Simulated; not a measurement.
The calculation used DFT PBE, scalar-relativistic, plane waves, PAW. All cells share a 420 eV cutoff and Γ-centred k meshes spaced at most about 0.3 Å⁻¹ (about 0.25 or finer for metals, 2π included). No spin polarisation.

These are static total energies at zero pressure.

**Question.** Order these relaxed structures of Si₃As by energy, lowest first, with the energy over the lowest of them.
A.

```
CELL_PARAMETERS angstrom
4.01887 0.00000 0.00000
0.00000 4.01887 0.00000
0.00000 0.00000 4.01887
ATOMIC_POSITIONS crystal
Si 0.50000 0.00000 0.00000
Si 0.00000 0.50000 0.00000
Si 0.00000 0.00000 0.50000
As 0.50000 0.50000 0.50000
```

B.

```
CELL_PARAMETERS angstrom
4.61708 0.00000 0.00000
-2.30854 3.99851 0.00000
0.00000 0.00000 4.89019
ATOMIC_POSITIONS crystal
Si 0.00000 0.00000 0.50000
Si 0.33333 0.66667 0.00000
Si 0.66667 0.33333 0.00000
As 0.00000 0.00000 0.00000
```

C.

```
CELL_PARAMETERS angstrom
-2.57842 2.57842 2.57842
2.57842 -2.57842 2.57842
2.57842 2.57842 -2.57842
ATOMIC_POSITIONS crystal
Si 0.00000 0.50000 0.50000
Si 0.50000 0.00000 0.50000
Si 0.50000 0.50000 0.00000
As 0.00000 0.00000 0.00000
```

**Answer.** C (0 meV/atom), A (325 meV/atom), B (825 meV/atom). Forms: C Im-3m; A Cu3Au (L1_2) type, Pm-3m; B Li3N type, P6/mmm. Counting Si atoms around As (those within 1.25 times the shortest such distance or 1.15 times the sum of covalent radii; a plus sign parts nearer from farther groups; the shortest distance is added where it is long for a bond): C has As 6; A has As 12 from 2.8 Å; B has As 2+6. All come from invented guesses. Even the lowest of the cells shown lies +0.28 eV/atom against the elements.

In Im-3m, Pm-3m, P6/mmm an odd number of electrons in the primitive cell allows no gap without spin; a larger cell or a magnetic state could open one. Cells relaxed within their symmetry can be saddle points. Some types were kept out of the candidates beforehand, so the set may lack a known form.
